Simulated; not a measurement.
Cu started on a Ga site in zincblende GaAs, 64 atoms, charge 0

All numbers come from an electronic-structure code (PAW, plane waves, no spin–orbit coupling) at the single k point (¼, ¼, ¼) without its symmetry partners. The atoms were relaxed with PBEsol in a fixed cell; other functionals are single points on those atoms unless said otherwise. The valence top and gap of the host come from its small cell on a dense mesh, with the band extrema sought between the mesh points, lined up by the mean potential, PBEsol gap 0.42 eV, r²SCAN gap 0.99 eV.

Cell: a = 11.320 Å, b = 11.320 Å, c = 11.320 Å, α = 90.00°, β = 90.00°, γ = 90.00°.

Nearest atoms after relaxation, from the placed atom (for vacancies from the middle of the vacant sites): As at 2.32 Å, As at 2.36 Å, As at 2.36 Å, As at 2.36 Å.

Chemical potentials μ are those of reference phases of the elements at zero temperature by the same functional (the usual solids, diamond for C, grey Sn, and the molecules H2, N2, O2, F2, Cl2, Br2 and S8).

| functional | E(defect) − E(host) − Σ nμ + q·E_VBM (eV) | monopole (eV) | alignment (eV) | formation energy at E_F = VBM (eV) | moment (μB) | wall time, shared host |
| --- | --- | --- | --- | --- | --- | --- |
| PBEsol | 1.64 | 0.00 | 0.00 | 1.64 | 2.0 | 14 s on NVIDIA H100 (relaxation) |

**Question.** Estimate the formation energy and moment that r²SCAN gives on these atoms.

**Answer.** 1.93 eV at E_F = VBM, moment 2.0 μB.

r²SCAN one-electron levels near the gap (the ten most localised at most), from the host's valence top:

| level (eV) | spin | filling | atoms sharing it | element of the atom with most weight |
| --- | --- | --- | --- | --- |
| -0.12 | up | 1.00 | 35.2 | spread |
| -0.12 | up | 1.00 | 35.3 | spread |
| 0.08 | down | 0.00 | 18.3 | Cu |
| 0.09 | down | 0.00 | 18.3 | Cu |

All elements are taken at their own reference at once; growth conditions shift these energies, within the limits that competing phases set.

One k point and a cell of this size can leave errors of several tenths of an eV in such numbers.
